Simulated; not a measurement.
# BeSe across functionals

```
Be Se
1.0
     0.00000    2.58854    2.58854
     2.58854    0.00000    2.58854
     2.58854    2.58854    0.00000
Be Se
1 1
Direct
  0.00000 0.00000 0.00000
  0.25000 0.25000 0.25000
```

Atoms are numbered in the order listed.

The structure comes from a relaxation in the same program, started in the zincblende type, and has space group F-43m. Whether it is a known phase or the ground state wasn't checked.

One fixed cell is solved with several functionals by all-electron LAPW, scalar-relativistically. A positive pressure means that the functional wants a larger cell.

Sampling and basis: a Γ-centred 14×14×14 k mesh, Fermi–Dirac smearing of 0.05 eV, basis error target 1 meV/atom, no spin polarisation.

```
setting  P (GPa)  gap over the k mesh and a high-symmetry path (eV)  lowest level at Γ above −25 eV, from the valence-band top or, without a gap, the Fermi level (eV)
    PBE     0.03                                                  ?                                                                                             -13.68
    LDA    -4.21                                               2.52                                                                                             -13.72
 PBEsol    -2.12                                               2.53                                                                                             -13.71
 r²SCAN        ?                                               3.14                                                                                             -14.20
```

(1) Fill in "gap over the k mesh and a high-symmetry path (eV)" for the row "PBE".

(2) Give the missing entry: row "r²SCAN", column "P (GPa)".

Answers

(1) 2.67.

(2) -0.64.

Run times: 4 timed runs behind this (inputs of 2 atoms) took 18 to 21 s of wall time each, on one thread (processor not recorded). The program was a development build.
